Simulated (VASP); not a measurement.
The system is RhO2.

```xyz
3
Lattice="0.0000 2.3968 2.3968 2.3968 0.0000 2.3968 2.3968 2.3968 0.0000" Properties=species:S:1:pos:R:3 pbc="T T T"
Rh    0.0000    0.0000    0.0000
O     1.1984    1.1984    1.1984
O     3.5951    3.5951    3.5951
```

The cell comes from a database or a generator and needn't be the stable form of this composition.

```yaml
Program: VASP 6.6.1
Task: relaxation of cell and atoms
Functional: PBE
Potentials_or_basis: VASP PAW PBE potentials, release 64 (Rh, O)
Cutoff: 900 eV
k_mesh: 10 × 10 × 10
Occupations: fermi-dirac, width 0.05 eV
Spin: no spin polarisation
```

At the start: pressure 21.2 GPa; volume 9.18 Å³/atom.

Q: Where does the relaxation end?

A: Over 4 steps the energy falls by 41.2 meV/atom and the volume is 9.85 Å³/atom (+7.3 %); space group Fm-3m (No. 225, to 0.05 Å).

The path:
| step | energy change (eV) | largest force (eV/Å) | pressure (GPa) | volume (Å³) |
| --- | --- | --- | --- | --- |
| 1 | 0.0000 | 0.0000 | 21.16 | 27.54 |
| 2 | 0.0904 | 0.0000 | -19.97 | 32.66 |
| 3 | -0.1237 | 0.0000 | -0.40 | 29.59 |
| 4 | -0.1237 | 0.0000 | -0.06 | 29.55 |

Final structure:
```
Rh O
1.0
     0.00000    2.45381    2.45381
     2.45381    0.00000    2.45381
     2.45381    2.45381    0.00000
Rh O
1 2
Direct
  0.00000 0.00000 0.00000
  0.25000 0.25000 0.25000
  0.75000 0.75000 0.75000
```

Caveat: an odd number of electrons without spin polarisation forces a metal; a magnetic or distorted state may lie lower.

Cost: the PBE cell relaxation behind this (3 atoms in its input) took 1.7 min of wall time on one MPI rank of AMD EPYC 9R45 (Zen 5). The command was `mpirun -np 1 vasp_std > vasp.out`. The host was shared with other jobs.
